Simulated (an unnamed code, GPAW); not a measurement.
# butane-1,4-dithiol between two Ag chains: relaxation, then transmission at several levels

Wanted: T(E) of butane-1,4-dithiol between two Ag chains at a relaxed geometry in two programs, beside the unrelaxed structure.

Method: unnamed-code plane waves; relaxation of the junction with the lead ends held; PAW set soft_1, in the first sound run; inputs show where later runs differ, in GPAW 26.7.0 and the unnamed code.

Report form: the programs' logs are mostly left out.

### 1. The structure

The cell holds 28 atoms: 14 Ag, 2 S, 8 H and 4 C. Its edges and angles: a = 11.016 Å, b = 9.385 Å, c = 43.659 Å, α = 90.0°, β = 90.0°, γ = 90.0°. Regions: left lead, 7 atoms (7 Ag); channel, 14 atoms (2 S, 8 H and 4 C); right lead, 7 atoms (7 Ag). Vacuum lies along a and b. The structure is stacked along c, and the current runs across the ab planes.

### 2. Relaxation

Transmission follows bond lengths closely, so the atoms between the held lead ends are relaxed first, from a slightly shaken start that lets symmetry break.

input.yaml

```yaml
crystal:
  lattice:
    - [11.0159106906, 0.0, 0.0]
    - [0.0, 9.3853258477, 0.0]
    - [0.0, 0.0, 43.6586957939]
  atoms:
    - { symbol: Ag, position: [0.5, 0.5, 0.0304635761] }
    - { symbol: Ag, position: [0.5, 0.5, 0.0913907282] }
    - { symbol: Ag, position: [0.5, 0.5, 0.1523178803] }
    - { symbol: Ag, position: [0.5, 0.5, 0.2132450324] }
    - { symbol: Ag, position: [0.5, 0.5, 0.2741721845] }
    - { symbol: Ag, position: [0.4967133462, 0.5004198829, 0.3349406074] }
    - { symbol: Ag, position: [0.4985723878, 0.5009312546, 0.3966644233] }
    - { symbol: S, position: [0.3513768276, 0.4121039071, 0.4336003103] }
[... 16 atom lines left out ...]
    - { symbol: Ag, position: [0.5, 0.5, 0.7867549676] }
    - { symbol: Ag, position: [0.5, 0.5, 0.8476821197] }
    - { symbol: Ag, position: [0.5, 0.5, 0.9086092718] }
    - { symbol: Ag, position: [0.5, 0.5, 0.9695364239] }
kpoints:
  mp_grid: { grid: [1, 1, 2] }
hamiltonian:
  xc: pbe
  pseudopotentials: { kind: paw, paw: { folder: soft_1 } }
scf:
  occupations: { method: fermi_dirac, width: 0.1 }
relax:
  f_tol: 0.03
  max_steps: 80
  constraints: [{ sites: [0, 1, 2, 3, 4, 23, 24, 25, 26, 27] }]
```

Run with:

```sh
$ dft run input.yaml --threads 4 --pin off --max-ram 8192MiB --backend cpu --events-out ev --progress --plain --runs-dir out
```

Run time: 11 min. Hardware: 4 threads of Arm Neoverse V1, shared host; peak memory 6.8 GiB; 43 min of CPU time.

Relaxation path (22 of 24):

```csv
step,energy less that of the first step (eV),largest force component (eV/Å)
1,0.0000,4.2718
2,-0.6389,1.6488
3,-0.7959,0.3161
4,-0.8492,0.2360
5,-0.8978,0.1806
6,-0.9345,0.1042
8,-1.0048,0.1444
9,-1.0331,0.1760
10,-1.0504,0.2827
11,-1.0843,0.2718
12,-1.1263,0.2211
13,-1.1614,0.1824
14,-1.1882,0.1540
15,-1.2118,0.1628
16,-1.2306,0.1648
17,-1.2417,0.2235
19,-1.2558,0.1090
20,-1.2586,0.0173
21,-1.2586,0.0172
22,-1.2592,0.0273
23,-1.2597,0.0277
24,-1.2599,0.0253
```

The atoms that moved most (Å):

```
atom      dx      dy      dz  length
 S21  -2.087   0.351   0.325   2.141
  S8   2.053  -0.271  -0.353   2.100
  H9   1.938  -0.145  -0.557   2.022
 H20  -1.898   0.088   0.561   1.981
 H17  -1.111  -0.535   1.388   1.857
 H12   1.066   0.525  -1.401   1.837
Ag23   1.465   0.111   0.491   1.549
 C19  -1.319  -0.047   0.692   1.490
```

This step gave:

| Quantity | Value |
| --- | --- |
| free energy | -109186.2742 eV |
| smearing term TS | 0.3040 eV |
| symmetry operations | 1 |

The relaxation lowered the energy of the cell by 1.26 eV.

### 3. Plane waves, PBE

A plane-wave run comes first: its basis does not favour the atoms, so it serves as the reference for the orbital bases.

This step: unnamed-code plane waves; Landauer transmission by layers, zero bias; PAW set soft_1 (unnamed code).

input.yaml

```yaml
crystal:
  lattice:
    - [11.0159106906, 0.0, 0.0]
    - [0.0, 9.3853258477, 0.0]
    - [0.0, 0.0, 43.6586957939]
  atoms:
    - { symbol: Ag, position: [0.5, 0.5, 0.0304635761] }
    - { symbol: Ag, position: [0.5, 0.5, 0.0913907282] }
    - { symbol: Ag, position: [0.5, 0.5, 0.1523178803] }
    - { symbol: Ag, position: [0.5, 0.5, 0.2132450324] }
    - { symbol: Ag, position: [0.5, 0.5, 0.2741721845] }
    - { symbol: Ag, position: [0.3697495134, 0.4876553955, 0.3251071096] }
    - { symbol: Ag, position: [0.5059868955, 0.4739958108, 0.3759221479] }
    - { symbol: S, position: [0.5377014915, 0.3831927678, 0.425515192] }
[... 16 atom lines left out ...]
    - { symbol: Ag, position: [0.5, 0.5, 0.7867549676] }
    - { symbol: Ag, position: [0.5, 0.5, 0.8476821197] }
    - { symbol: Ag, position: [0.5, 0.5, 0.9086092718] }
    - { symbol: Ag, position: [0.5, 0.5, 0.9695364239] }
kpoints:
  mp_grid: { grid: [1, 1, 2] }
hamiltonian:
  xc: pbe
  pseudopotentials: { kind: paw, paw: { folder: soft_1 } }
scf:
  occupations: { method: fermi_dirac, width: 0.1 }
output:
  transmission:
    leads: [[0, 1]]
    e_range: [-2, 2]
    de: 0.025
    kmesh: [1, 1]
    reduced_basis: true
  write_potential: true
  write_density: true
  volumetric_format: npy
  elf: true
```

Run time: 74 min. Hardware: 4 threads; peak memory 6.6 GiB.

This step gave:

```
free energy                                             : -109186.2743 eV
lead level                                              : 0 eV from the Fermi level
transmission at the Fermi level (one spin)              : 0.008204
open channels of the lead at the Fermi level (one spin) : 1
step of the potential along the lead                    : 8.9 meV
offset of the lead                                      : 0 Å
filling of the lead less its bulk value, in size        : 22.7 meV
conductance                                             : 0.008087 G₀
```

One spin. Table of transmission, zone mean by energy, zero at the Fermi level:

| energy (eV) | transmission, zone mean |
| --- | --- |
| -2.000 | 4.3e-5 |
| -1.900 | 1.2e-7 |
| -1.800 | 1.8e-8 |
| -1.700 | 0 |
| -1.600 | 0 |
| -1.500 | 0 |
| -1.400 | 0 |
| -1.300 | 0 |
| -1.200 | 0 |
| -1.100 | 4.0e-4 |
| -1.000 | 0.0508 |
| -0.900 | 0.471 |
| -0.875 | 0.513 |
| -0.800 | 0.354 |
| -0.700 | 0.126 |
| -0.600 | 0.0535 |
| -0.500 | 0.0300 |
| -0.400 | 0.0195 |
| -0.300 | 0.00687 |
| -0.225 | 0.106 |
| -0.200 | 0.00518 |
| -0.100 | 0.00848 |
| 0.000 | 0.00820 |
| 0.100 | 0.00667 |
| 0.200 | 0.00525 |
| 0.300 | 0.00414 |
| 0.400 | 0.00332 |
| 0.500 | 0.00273 |
| 0.600 | 0.00229 |
| 0.700 | 0.00197 |
| 0.800 | 0.00173 |
| 0.900 | 0.00155 |
| 1.000 | 0.00141 |
| 1.100 | 0.00131 |
| 1.200 | 0.00123 |
| 1.300 | 0.00118 |
| 1.400 | 0.00116 |
| 1.500 | 0.00117 |
| 1.600 | 0.00122 |
| 1.700 | 0.00131 |
| 1.800 | 0.00149 |
| 1.900 | 0.00182 |
| 2.000 | 0.00245 |

One spin. Table of open channels, zone mean by energy, zero at the Fermi level:

```csv
energy (eV),"open channels, zone mean"
-2.000,3
-1.800,1
-1.600,0
-1.400,0
-1.200,0
-1.000,1
-0.800,1
-0.600,1
-0.400,1
-0.200,1
0.000,1
0.200,1
0.400,1
0.600,1
0.800,1
1.000,1
1.200,1
1.400,1
1.600,1
1.800,1
2.000,1
```

Crystal 0, spin -, k parallel (0, 0); distinct values, listed up to 1.5 1/Å. Table of Im kz of the slowest decaying states by energy, zero at the Fermi level:

| energy (eV) | decay 1 (Å⁻¹) | decay 2 (Å⁻¹) | decay 3 (Å⁻¹) | decay 4 (Å⁻¹) |
| --- | --- | --- | --- | --- |
| -2.0000 | 0.581 | 0.778 | 0.778 | 1.32 |
| -1.7500 | 0.0627 | 0.223 | 0.223 | 0.490 |
| -1.5000 | 0.254 | 0.315 | 0.315 | 0.379 |
| -1.2500 | 0.222 | 0.355 | 0.374 | 0.374 |
| -1.0000 | 0.417 | 0.417 | 0.433 | 1.10 |
| -0.7500 | 0.449 | 0.449 | 0.498 | 1.14 |
| -0.5000 | 0.472 | 0.472 | 0.555 | 1.18 |
| -0.2500 | 0.489 | 0.489 | 0.604 | 1.15 |
| 0.0000 | 0.499 | 0.500 | 0.648 | 1.12 |
| 0.2500 | 0.505 | 0.505 | 0.686 | 1.09 |
| 0.5000 | 0.505 | 0.506 | 0.720 | 1.05 |
| 0.7500 | 0.501 | 0.502 | 0.750 | 1.02 |
| 1.0000 | 0.491 | 0.493 | 0.777 | 0.988 |
| 1.2500 | 0.477 | 0.479 | 0.801 | 0.954 |
| 1.5000 | 0.457 | 0.460 | 0.823 | 0.918 |
| 1.7500 | 0.431 | 0.435 | 0.842 | 0.880 |
| 2.0000 | 0.398 | 0.404 | 0.841 | 0.859 |

Crystal 0, spin -, k parallel (0, 0). Table of Re kz of states that move upwards by energy, zero at the Fermi level:

| energy (eV) | channel 1 (Å⁻¹) | channel 2 (Å⁻¹) | channel 3 (Å⁻¹) |
| --- | --- | --- | --- |
| -2.000 | -0.0962 | -0.0961 | 0.944 |
| -1.800 | 1.09 | - | - |
| -1.600 | - | - | - |
| -1.400 | - | - | - |
| -1.200 | - | - | - |
| -1.000 | 0.203 | - | - |
| -0.800 | 0.332 | - | - |
| -0.600 | 0.419 | - | - |
| -0.400 | 0.489 | - | - |
| -0.200 | 0.546 | - | - |
| 0.000 | 0.596 | - | - |
| 0.200 | 0.640 | - | - |
| 0.400 | 0.680 | - | - |
| 0.600 | 0.716 | - | - |
| 0.800 | 0.750 | - | - |
| 1.000 | 0.781 | - | - |
| 1.200 | 0.811 | - | - |
| 1.400 | 0.839 | - | - |
| 1.600 | 0.866 | - | - |
| 1.800 | 0.892 | - | - |
| 2.000 | 0.917 | - | - |

The electrostatic potential energy of an electron (with the applied field's), less the Fermi level, planar mean oscillates, so the rows of the table below give means over windows of 2 Å about each position, cut where the curve ends. Its first 14 maxima inside the range that stand out by 2 % of the span (Å: eV): 2.6: 4.86, 5.4: 4.84, 8.0: 4.84, 10.6: 4.77, 13.1: 4.54, 15.3: 4.56, 17.6: 4.93, 19.2: 4.44, 20.5: 4.73, 21.8: 4.33, 23.1: 4.74, 24.4: 4.44, 26.0: 4.93, 28.4: 4.56. Its first 14 minima: 1.3: 4.03, 4.1: 4.02, 6.7: 4.00, 9.5: 3.98, 12.1: 3.88, 14.1: 3.89, 16.2: 3.99, 18.6: 4.19, 19.8: 3.90, 21.4: 3.84, 22.3: 3.85, 23.9: 3.90, 25.0: 4.19, 27.5: 3.99.

The electrostatic potential energy of an electron (with the applied field's), less the Fermi level, planar mean by z; means over each step:

```
z (Å)  electrostatic potential energy of an electron (with the applied field's), less the Fermi level, planar mean (eV)
    0                                                                                                              4.52
    2                                                                                                              4.42
    4                                                                                                              4.26
    6                                                                                                              4.39
    8                                                                                                              4.50
   10                                                                                                              4.35
   12                                                                                                              4.11
   14                                                                                                              4.11
   16                                                                                                              4.22
   18                                                                                                              4.52
   20                                                                                                              4.34
   22                                                                                                              4.11
   24                                                                                                              4.30
   26                                                                                                              4.51
   28                                                                                                              4.22
   30                                                                                                              4.15
   32                                                                                                              4.16
   34                                                                                                              4.26
   36                                                                                                              4.48
   38                                                                                                              4.48
   40                                                                                                              4.31
   42                                                                                                              4.31
```

The valence density, planar mean oscillates, so the rows of the table below give means over windows of 2 Å about each position, cut where the curve ends. Its first 14 maxima inside the range that stand out by 2 % of the span (Å: e/Å³): 1.3: 0.187, 3.9: 0.185, 6.7: 0.186, 9.3: 0.187, 11.9: 0.186, 14.3: 0.185, 16.4: 0.187, 19.8: 0.0569, 21.4: 0.0573, 22.3: 0.0573, 23.9: 0.0567, 27.2: 0.186, 29.4: 0.184, 31.7: 0.186. Its first 14 minima: 2.6: 0.00886, 5.4: 0.00886, 8.0: 0.00889, 10.6: 0.00875, 13.1: 0.0155, 15.3: 0.0151, 17.5: 0.0173, 20.5: 0.0288, 21.8: 0.0478, 23.1: 0.0288, 26.2: 0.0172, 28.4: 0.0151, 30.6: 0.0156, 33.0: 0.00875.

The valence density, planar mean by z; means over each step:

```
z (Å)  valence density, planar mean (e/Å³)
    0                               0.0384
    2                               0.0745
    4                               0.0885
    6                               0.0755
    8                               0.0385
   10                               0.0734
   12                               0.0891
   14                               0.0896
   16                               0.0867
   18                               0.0313
   20                               0.0424
   22                               0.0489
   24                               0.0432
   26                               0.0414
   28                               0.0788
   30                               0.0849
   32                               0.0868
   34                               0.0858
   36                               0.0514
   38                               0.0524
   40                               0.0863
   42                               0.0861
```

Valence density in the ca plane at fractional y = 0.474, with atoms of Ag and H and C within 0.2 Å of it. It is the smooth field of the valence electrons, not physical close to the nuclei.

Ten steps, logarithmic in the rise over the least value, from '0' (0 e/Å³) to '9' (20 e/Å³), each cell a mean:
```
00000000000000000000000000000000000000000000
00000000000000000000000000000000000000000000
00000000000000000000000000000000000000000000
00000000000000000000000000000000000000000000
00000000000000000000000000000000000000000000
00000000000000000000000000000000000000000000
00000000000000000000000000000000002232000000
00000000000000000000000000000000025665200000
00000110000011110001221000000000136886310000
33111222111123321013442000001111125775212222
86422333333344432124442100013553212442224665
98522233444444443334443111125775211111136997
87421122344333433334443111125775210000136886
54210011233211222222221111113443100000013553
11000000121100001000000000001111000000001111
00000000000000000000000000000000000000000000
00000000000000000000000000000000000000000000
00000000000000000000000000000000000000000000
00000000000000000000000000000000000000000000
00000000000000000000000000000000000000000000
00000000000000000000000000000000000000000000
00000000000000000000000000000000000000000000
00000000000000000000000000000000000000000000
00000000000000000000000000000000000000000000
```
Columns run along c (16.0 Å, from fractional 0.38 to 0.74 of the cell), rows up along a (11.0 Å). Atoms in or near the plane, at fractional coordinates: H at (0.55, 0.60), C at (0.54, 0.51).

Electrostatic potential energy in the ca plane at fractional y = 0.474, with atoms of Ag and H and C within 0.2 Å of it. With pseudopotentials it is smooth inside the atoms' cores, unlike the true potential.

Ten even steps from '0' (-30 eV) to '9' (2 eV), each cell a mean:
```
99999999999999999999999999999999999999999999
99999999999999999999999999999999999999999999
99999999999999999999999999999999999999999999
99999999999999999999999999999999999999999999
99999999999999999999999999999999999999999999
99999999999999999999999999999999999999999999
99999999999999999999999999999999999999999999
99999999999999999999999999999999999999999999
99999999999999999999999999988899997479999999
87667899999987556898778899876799984048999998
62002699999861001587556646610378862048999973
40220489999840450277555101200056730007999840
50110588777850110488876201532465651027899840
85224773002675335899998767888888887689999974
98888840330388889999999889999999999999999998
99999840220389999999999999999999999999999999
99999973113789999999999999999999999999999999
99999998778899999999999999999999999999999999
99999999999999999999999999999999999999999999
99999999999999999999999999999999999999999999
99999999999999999999999999999999999999999999
99999999999999999999999999999999999999999999
99999999999999999999999999999999999999999999
99999999999999999999999999999999999999999999
```
Columns run along c (16.0 Å, from fractional 0.26 to 0.62 of the cell; values clipped at the 3rd and 97th percentile), rows up along a (11.0 Å). Atoms in or near the plane, at fractional coordinates: Ag at (0.33, 0.37), Ag at (0.38, 0.51), H at (0.55, 0.60), C at (0.54, 0.51).

ELF in the ca plane at fractional y = 0.474, with atoms of Ag and H and C within 0.2 Å of it. It is the smooth field of the valence electrons, not physical close to the nuclei.

Values in units of 1e-1, 13 rows by 16 columns, each cell a mean:
```
0.0 0.0 0.0 0.0 0.0 0.0 0.0 0.0 0.0 0.0 0.1 0.1 0.1 0.0 0.0 0.0
0.1 0.0 0.0 0.0 0.0 0.0 0.0 0.0 0.0 0.1 0.3 0.4 0.3 0.1 0.0 0.0
0.6 0.1 0.0 0.4 0.0 0.2 0.1 0.0 0.1 0.3 0.7 1.0 0.7 0.3 0.1 0.1
2.9 0.6 1.3 5.5 0.2 4.3 3.1 0.0 0.4 0.7 1.5 2.7 1.4 1.0 0.6 0.6
6.3 1.4 3.4 8.8 0.9 8.6 7.1 0.3 1.4 1.6 2.7 5.3 2.5 1.9 1.5 1.4
7.4 5.1 5.5 6.8 2.8 7.8 6.3 1.1 2.5 3.0 2.3 3.8 2.3 3.6 2.5 2.3
6.3 6.2 7.6 5.9 6.6 4.8 4.8 2.9 3.3 4.6 1.7 2.4 2.2 5.6 3.3 3.1
1.9 7.0 4.0 2.5 3.3 3.8 3.0 3.5 2.2 2.9 1.1 1.3 1.6 3.0 1.9 2.1
0.3 6.1 2.4 0.5 2.1 0.2 0.6 2.3 1.3 1.3 0.6 0.3 0.8 1.1 0.9 1.4
0.0 1.2 0.4 0.1 0.6 0.0 0.2 0.8 0.4 0.4 0.2 0.1 0.2 0.4 0.3 0.6
0.0 0.0 0.0 0.0 0.0 0.0 0.1 0.1 0.1 0.1 0.0 0.0 0.0 0.1 0.1 0.1
0.0 0.0 0.0 0.0 0.0 0.0 0.0 0.0 0.0 0.0 0.0 0.0 0.0 0.0 0.0 0.0
0.0 0.0 0.0 0.0 0.0 0.0 0.0 0.0 0.0 0.0 0.0 0.0 0.0 0.0 0.0 0.0
```
Columns run along c (16.0 Å, from fractional 0.42 to 0.78 of the cell), rows up along a (11.0 Å). Atoms in or near the plane, at fractional coordinates: H at (0.55, 0.60), C at (0.54, 0.51).

T at the Fermi level is 0.00820 of 1 open channels a spin.

[end of part 1 of 3]

[Logs are printed without paths, hosts, clocks, repeated set-up lines and the standing remarks that a program may print on its own settings, such as how far it seeks lower states.]

[Hosts, paths, dates, database ids (printed as entryN), source tags and the programs' standing remarks are cut or masked in the printed files.]
